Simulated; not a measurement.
An ordered 8-atom cell of Al3BAs4 on the zincblende lattice (P-43m), relaxed with r2SCAN in a plane-wave code: the symmetry is P-43m (No. 215, cubic); conventional cell a = 5.468 Å, 20.44 Å³ an atom. B has 4 As at 2.17 Å; As has 1 B at 2.17 Å and 3 Al at 2.44 Å; Al has 4 As at 2.44 Å. The primitive cell holds 8 atoms in 163.48 Å³. The cell comes from a prototype generator: it can be a known phase or a hypothetical one. No magnetic order is allowed.

Computed values: Without spin-orbit coupling PBE's valence top is a threefold level at Γ and the gap is 0.577 eV; with it the level splits into four states above two, Δ₀ = 0.293 eV apart. HSE06 (4×4×4) gives a least gap of 1.23 eV and a least direct gap of 1.84 eV. r2SCAN's ε∞ is 9.39.

(1) If the centre of gravity stays and the conduction band doesn't move, what gap follows with spin-orbit coupling?

(2) At what wavelength does absorption set in by HSE06, excitons left aside?

(3) What refractive index and reflectivity at normal incidence follow, below the gap and above the phonons?

Results:

(1) The fourfold level rises by Δ₀/3 = 0.098 eV and the twofold one falls by 2Δ₀/3, so E_g ≈ 0.577 − 0.098 = 0.479 eV. The PBE+SOC run gives 0.483 eV, +0.003 eV from the estimate.

(2) λ = 1239.84 eV nm/E: 1008 nm for the least gap, where it needs phonons and is weak, and 674 nm for direct transitions. The direct edge lies in the visible range.

(3) n = √9.39 = 3.064; R = ((n − 1)/(n + 1))² = (2.064/4.064)² = 25.8 % a face.

Only the levels marked +SOC include spin-orbit coupling.

The meshes of the hybrids are coarse, so their gaps aren't converged to the digits shown.

Time and hardware: 6 timed runs behind this (inputs of 8 atoms) took 4 to 48 s of wall time each (median 10 s), on 4 threads of Intel Xeon Platinum 8581C (Emerald Rapids). Of these: PBE band structure, 4 s; r2SCAN relaxation, 6.4 s; PBE relaxation, 7.1 s; HSE06 single point, 48 s. The times give a sense of scale, and aren't a controlled comparison. The hosts were shared, so the times are rough. The program was a development build.
